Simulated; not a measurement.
# Na2Se: a listed cell, distorted in several ways

Method: DFT PBEsol, scalar-relativistic, plane waves, PAW.

### Step 1. Starting point

Symmetry: Fm-3m, No. 225, cubic system. Conventional cell: a = 6.809 Å, b = 6.809 Å, c = 6.809 Å, α = 90.00°, β = 90.00°, γ = 90.00°. Na (site symmetry -43m) is surrounded by 4 Se at 2.95 Å. Around Se (site symmetry m-3m) lie 8 Na at 2.95 Å.

Coordinates:

```cif
data_structure
_symmetry_space_group_name_H-M 'Fm-3m'
_symmetry_Int_Tables_number 225
_cell_length_a 6.8090
_cell_length_b 6.8090
_cell_length_c 6.8090
_cell_angle_alpha 90.000
_cell_angle_beta 90.000
_cell_angle_gamma 90.000
_cell_volume 315.68
loop_
_atom_site_label
_atom_site_type_symbol
_atom_site_symmetry_multiplicity
_atom_site_Wyckoff_symbol
_atom_site_fract_x
_atom_site_fract_y
_atom_site_fract_z
_atom_site_occupancy
Na1 Na 8 c 0.25000 0.75000 0.75000 1
Se1 Se 4 a 0.00000 0.00000 0.00000 1
```

The structure comes from the Crystallography Open Database.

### Step 2. Functional and cell changed: LDA

The change: strain xx, yy, zz, yz, xz, xy = +2.6, +2.6, +2.6, +0.0, +0.0, +0.0 %.

input.yaml

```yaml
crystal:
  lattice:
    - [0.0, 3.493187225, 3.493187225]
    - [3.493187225, 0.0, 3.493187225]
    - [3.493187225, 3.493187225, 0.0]
  atoms:
    - { symbol: Na, position: [0.25, 0.25, 0.25] }
    - { symbol: Na, position: [0.75, 0.75, 0.75] }
    - { symbol: Se, position: [0.0, 0.0, 0.0] }
basis:
  ecutwfc: 420
kpoints:
  mp_grid: { grid: [8, 8, 8] }
hamiltonian:
  xc: lda
scf:
  occupations: { method: gaussian, width: 0.02 }
output:
  forces: true
  stress: true
  eigenvalues: true
  populations: true
```

Q: Estimate wall time and peak memory on 1 thread of an x86-64 CPU, shared host.

About 2.6 s, with a peak of 0.39 GiB.
